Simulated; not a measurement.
# TiSe (F-43m): settings compared, part 2 of 2

### 5 Projected density of states, HSE06

Input file input.yaml:

```yaml
crystal:
  lattice:
    - [0.0, 3.10300365, 3.10300365]
    - [3.10300365, 0.0, 3.10300365]
    - [3.10300365, 3.10300365, 0.0]
  atoms:
    - { symbol: Ti, position: [0.0, 0.0, 0.0] }
    - { symbol: Se, position: [0.25, 0.25, 0.25] }
hamiltonian:
  xc: hse06
  pseudopotentials: { kind: paw }
kpoints:
  mp_grid: { grid: [4, 4, 4] }
scf:
  occupations: { method: fermi_dirac, width: 0.05 }
  n_extra_bands: 6
output:
  forces: true
  stress: true
  eigenvalues: true
  dos: { projected: true, de: 0.05 }
```

On the command line:

```sh
dft run input.yaml --threads 2 --pin off --max-ram 5632MiB --backend cpu --events-out ev --progress --plain --runs-dir out
```

It took 18 s on 2 threads of Arm Neoverse V1, shared host; peak memory 0.83 GiB.

The run converged. Its results:

| Quantity | Value |
| --- | --- |
| Free energy | -7969.9873 eV |
| Pressure | -11.8 GPa |
| Band gap on the k mesh | none (metal or under the smearing width) |
| Density of states at the Fermi level | 2.82 states/eV per cell |

Levels at points of the mesh, in eV from the Fermi level:
```csv
k point,band 12,band 13,band 14,band 15,band 16,band 17
"(0.00, 0.00, 0.00)",-4.65,-4.65,0.23,0.51,0.51,2.34
"(0.00, 0.00, -0.50)",-4.50,-4.50,-0.14,0.55,0.55,1.29
"(0.00, -0.50, -0.50)",-4.50,-4.50,-1.17,0.46,0.46,0.47
```

States per cell in windows of 1 eV (zero at the Fermi level; states under -8 eV left out):
```tsv
from (eV)	total	Ti 3d	Se 4p	Ti 4s	Se 4s	Ti 3s	Ti 3p
-8.0	0.00	0.00	0.00	0.00	0.00	0.00	0.00
-7.0	0.00	0.00	0.00	0.00	0.00	0.00	0.00
-6.0	2.17	0.20	1.62	0.31	0.02	0.01	0.00
-5.0	3.83	0.67	3.07	0.03	0.00	0.00	0.01
-4.0	0.00	0.00	0.00	0.00	0.00	0.00	0.00
-3.0	0.00	0.00	0.00	0.00	0.00	0.00	0.00
-2.0	0.08	0.07	0.00	0.00	0.00	0.00	0.00
-1.0	1.70	1.48	0.06	0.01	0.01	0.00	0.00
0.0	4.35	3.95	0.14	0.07	0.04	0.00	0.00
1.0	3.76	2.98	0.46	0.12	0.06	0.00	0.00
2.0	0.54	0.18	0.10	0.15	0.03	0.00	0.00
3.0	1.00	0.09	0.09	0.37	0.05	0.00	0.00
4.0	0.56	0.04	0.04	0.13	0.01	0.00	0.00
5.0	2.00	0.08	0.15	0.25	0.01	0.01	0.00
6.0	0.00	0.00	0.00	0.00	0.00	0.00	0.00
7.0	0.00	0.00	0.00	0.00	0.00	0.00	0.00
```

Caveat: the k mesh is coarse (spacing up to 0.44 Å⁻¹), so the values aren't converged, least of all with exact exchange; the PAW data sets come from PBE, with cores solved anew for the run's functional, which leaves a small shift of forces and pressure; the density of states is complete only up to the lowest level of the last band computed; the thresholds are loose for stress.

### 6 Projected density of states, PBE0

input.yaml: that of step 5 with these lines changed.

```diff
@@ -9,3 +9,3 @@
 hamiltonian:
-  xc: hse06
+  xc: pbe0
   pseudopotentials: { kind: paw }
```

Potentials or basis: built-in PAW.

On the command line:

```sh
dft run input.yaml --threads 2 --pin off --max-ram 5632MiB --backend cpu --events-out ev --progress --plain --runs-dir out
```

The log of the run:

```text
Warning: output.stress: scf.convergence.dr2_threshold = 1e-7 eV (the SCF's general default) is looser than the 2e-10 eV advised for a printed stress (1e-10 eV for each atom of the cell: 2). What an SCF threshold leaves in a stress goes as its square root, and in the free energy as the threshold itself, and one threshold admits the most on a small cell: of the crystals measured, under no hybrid functional and no lock of the moments, on runs that ended without the residual-converged pass, on stresses that held no estimate of that error, the worst erred by over 100 MPa in a component at 1e-7 eV an atom and by under 5 at 1e-10. Set scf.convergence.dr2_threshold to 2e-10 eV or tighter. The threshold is an SCF's pass mark: one that does not reach it within its budget of iterations ends unconverged, or closes short of it on a stop that the run arms, and scf.convergence.dr2_threshold's page says what that costs each kind of run
Warning: output.stress: scf.exx.energy_threshold = 1e-6 eV is looser than the 2e-8 eV advised for a stress under a hybrid functional (1e-8 eV for each atom of the cell: 2). Every SCF of the exchange loop can meet its threshold on dr2 while the loop round them stops early: no threshold on dr2 bounds what that leaves in the stress. Set scf.exx.energy_threshold to 2e-8 eV or tighter. The threshold is the loop's pass mark: a loop that does not reach it within its budget of cycles ends unconverged, and scf.exx.energy_threshold's page has the law
Warning: RAYON_NUM_THREADS=2 ignored (pool sized by the plan → 2); use --threads N
[... 192 lines left out ...]
  k-point 0: bands = ["-56.4145", "-45.9724", "-45.9724", "-45.9724", "-45.9687", "-45.9687", "-31.0315", "-31.0315", "-31.0315", "-8.9163", "2.2714", "2.2714", "2.2714", "7.8566", "8.1921", "8.1921", "10.0208", "10.0208", "10.0208", "13.5768"]
  k-point 1: bands = ["-56.4141", "-45.9723", "-45.9723", "-45.9722", "-45.9687", "-45.9687", "-31.0407", "-31.0322", "-31.0322", "-8.7208", "1.4211", "2.3552", "2.3552", "8.0140", "8.0140", "8.4013", "9.6329", "9.6329", "9.6533", "13.0404"]
  k-point 2: bands = ["-56.4134", "-45.9723", "-45.9723", "-45.9719", "-45.9687", "-45.9687", "-31.0481", "-31.0328", "-31.0328", "-8.5142", "0.8298", "2.4238", "2.4238", "6.9106", "8.2254", "8.2254", "8.9375", "8.9375", "10.3833", "13.7459"]
  k-point 7: bands = ["-56.4131", "-45.9723", "-45.9722", "-45.9719", "-45.9687", "-45.9687", "-31.0429", "-31.0394", "-31.0365", "-8.3851", "1.5468", "1.5926", "2.3445", "5.7212", "6.9411", "8.2423", "8.5972", "9.2511", "12.6615", "13.6805"]
```

It took 32 s on 2 threads of Arm Neoverse V1, shared host; peak memory 0.84 GiB.

What came out:

```
Free energy                          : -7970.0340 eV
Pressure                             : -12.0 GPa
Band gap on the k mesh               : none (metal or under the smearing width)
Density of states at the Fermi level : 1.81 states/eV per cell
```

States per cell in windows of 1 eV (zero at the Fermi level; states under -8 eV left out):
| from (eV) | total | Ti 3d | Se 4p | Ti 4s | Se 4s | Ti 3s | Ti 3p |
| --- | --- | --- | --- | --- | --- | --- | --- |
| -8.0 | 0.00 | 0.00 | 0.00 | 0.00 | 0.00 | 0.00 | 0.00 |
| -7.0 | 1.93 | 0.16 | 1.43 | 0.29 | 0.02 | 0.01 | 0.00 |
| -6.0 | 4.07 | 0.71 | 3.26 | 0.05 | 0.00 | 0.00 | 0.01 |
| -5.0 | 0.00 | 0.00 | 0.00 | 0.00 | 0.00 | 0.00 | 0.00 |
| -4.0 | 0.00 | 0.00 | 0.00 | 0.00 | 0.00 | 0.00 | 0.00 |
| -3.0 | 0.00 | 0.00 | 0.00 | 0.00 | 0.00 | 0.00 | 0.00 |
| -2.0 | 1.13 | 0.97 | 0.04 | 0.00 | 0.01 | 0.00 | 0.00 |
| -1.0 | 1.07 | 0.96 | 0.03 | 0.02 | 0.01 | 0.00 | 0.00 |
| 0.0 | 3.73 | 3.38 | 0.13 | 0.05 | 0.04 | 0.00 | 0.00 |
| 1.0 | 3.87 | 3.10 | 0.45 | 0.12 | 0.06 | 0.00 | 0.00 |
| 2.0 | 0.59 | 0.23 | 0.11 | 0.15 | 0.03 | 0.00 | 0.00 |
| 3.0 | 0.92 | 0.09 | 0.09 | 0.34 | 0.04 | 0.00 | 0.00 |
| 4.0 | 0.68 | 0.05 | 0.04 | 0.17 | 0.02 | 0.00 | 0.00 |
| 5.0 | 1.98 | 0.08 | 0.15 | 0.25 | 0.01 | 0.01 | 0.00 |
| 6.0 | 0.02 | 0.00 | 0.00 | 0.00 | 0.00 | 0.00 | 0.00 |
| 7.0 | 0.00 | 0.00 | 0.00 | 0.00 | 0.00 | 0.00 | 0.00 |

Caveat: the k mesh is coarse (spacing up to 0.44 Å⁻¹), so the values aren't converged, least of all with exact exchange; the PAW data sets come from PBE, with cores solved anew for the run's functional, which leaves a small shift of forces and pressure; the density of states is complete only up to the lowest level of the last band computed; the thresholds are loose for stress.

### 7 Projected density of states, r2SCAN0

input.yaml: that of step 6 with these lines changed.

```diff
@@ -9,3 +9,3 @@
 hamiltonian:
-  xc: pbe0
+  xc: r2scan0
   pseudopotentials: { kind: paw }
@@ -21 +21,5 @@
   dos: { projected: true, de: 0.05 }
+  write_density: true
+  write_potential: true
+  elf: true
+  volumetric_format: npy
```

On the command line:

```sh
dft run input.yaml --threads 2 --pin off --max-ram 5632MiB --backend cpu --events-out ev --progress --plain --runs-dir out
```

Run time: 48 s. Hardware: 2 threads of Arm Neoverse V1, shared host; peak memory 1.1 GiB.

Results (log left out):

| Item | Value |
| --- | --- |
| Free energy | -7980.7390 eV |
| Pressure | -12.7 GPa |
| Band gap on the k mesh | none (metal or under the smearing width) |
| Density of states at the Fermi level | 1.86 states/eV per cell |

Levels at points of the mesh, in eV from the Fermi level:
| k point | band 11 | band 12 | band 13 | band 14 | band 15 | band 16 | band 17 | band 18 |
| --- | --- | --- | --- | --- | --- | --- | --- | --- |
| (0.00, 0.00, 0.00) | -5.52 | -5.52 | -5.52 | 0.41 | 0.77 | 0.77 | 2.47 | 2.47 |
| (0.00, 0.00, -0.50) | -6.97 | -5.36 | -5.36 | -0.67 | 0.76 | 0.76 | 1.42 | 1.42 |
| (0.00, -0.50, -0.50) | -6.91 | -5.37 | -5.37 | -1.84 | 0.51 | 0.51 | 0.71 | 1.30 |

States per cell in windows of 0.5 eV (zero at the Fermi level; states under -8 eV left out):
```csv
from (eV),total,Ti 3d,Se 4p,Ti 4s,Se 4s,Ti 3s,Ti 3p
-8.0,0.00,0.00,0.00,0.00,0.00,0.00,0.00
-7.5,0.00,0.00,0.00,0.00,0.00,0.00,0.00
-7.0,1.14,0.08,0.86,0.17,0.01,0.01,0.00
-6.5,0.86,0.10,0.64,0.11,0.01,0.01,0.00
-6.0,1.59,0.23,1.30,0.04,0.00,0.00,0.01
-5.5,2.40,0.45,1.92,0.00,0.00,0.00,0.01
-5.0,0.00,0.00,0.00,0.00,0.00,0.00,0.00
-4.5,0.00,0.00,0.00,0.00,0.00,0.00,0.00
-4.0,0.00,0.00,0.00,0.00,0.00,0.00,0.00
-3.5,0.00,0.00,0.00,0.00,0.00,0.00,0.00
-3.0,0.00,0.00,0.00,0.00,0.00,0.00,0.00
-2.5,0.00,0.00,0.00,0.00,0.00,0.00,0.00
-2.0,0.28,0.24,0.01,0.00,0.00,0.00,0.00
-1.5,0.82,0.70,0.04,0.00,0.00,0.00,0.00
-1.0,0.47,0.40,0.02,0.00,0.00,0.00,0.00
-0.5,0.48,0.44,0.01,0.01,0.00,0.00,0.00
0.0,1.34,1.22,0.02,0.03,0.01,0.00,0.00
0.5,2.35,2.13,0.11,0.01,0.03,0.00,0.00
1.0,1.85,1.59,0.15,0.03,0.01,0.00,0.00
1.5,2.03,1.60,0.25,0.06,0.03,0.00,0.00
2.0,0.51,0.30,0.10,0.07,0.02,0.00,0.00
2.5,0.18,0.04,0.02,0.07,0.01,0.00,0.00
3.0,0.30,0.04,0.03,0.13,0.02,0.00,0.00
3.5,0.47,0.04,0.04,0.18,0.02,0.00,0.00
4.0,0.68,0.06,0.05,0.21,0.02,0.00,0.00
4.5,0.23,0.02,0.01,0.04,0.00,0.00,0.00
5.0,0.08,0.00,0.01,0.01,0.00,0.00,0.00
5.5,1.68,0.07,0.12,0.22,0.01,0.00,0.00
6.0,0.24,0.01,0.01,0.02,0.00,0.00,0.00
6.5,0.00,0.00,0.00,0.00,0.00,0.00,0.00
7.0,0.00,0.00,0.00,0.00,0.00,0.00,0.00
7.5,0.00,0.00,0.00,0.00,0.00,0.00,0.00
```

Caveat: the k mesh is coarse (spacing up to 0.44 Å⁻¹), so the values aren't converged, least of all with exact exchange; the PAW data sets come from PBE, with cores solved anew for the run's functional, which leaves a small shift of forces and pressure; the density of states is complete only up to the lowest level of the last band computed; the thresholds are loose for stress.

### 8 The runs side by side

```tsv
level	cutoff (eV)	gap on the mesh (eV)	pressure (GPa)
LDA	420	none	-13.2
PBEsol	420	none	-11.8
r2SCAN	500	none	-11.1
HSE06	420	none	-11.8
PBE0	420	none	-12.0
r2SCAN0	500	none	-12.7
```

Alike in all rows: task projected density of states; potentials or basis built-in PAW; no spin polarisation; cell as given; k mesh 4 × 4 × 4; smearing fermi-dirac 0.05 eV; the mesh is coarse, so values aren't converged.

Caveats: all runs use coarse meshes; the PAW data sets come from PBE, with cores solved anew for the run's functional, which leaves a small shift of forces and pressure; the density of states is complete only up to the lowest level of the last band computed; the thresholds are loose for stress (some runs).

Absolute energies hang on the potentials; compare differences alone.
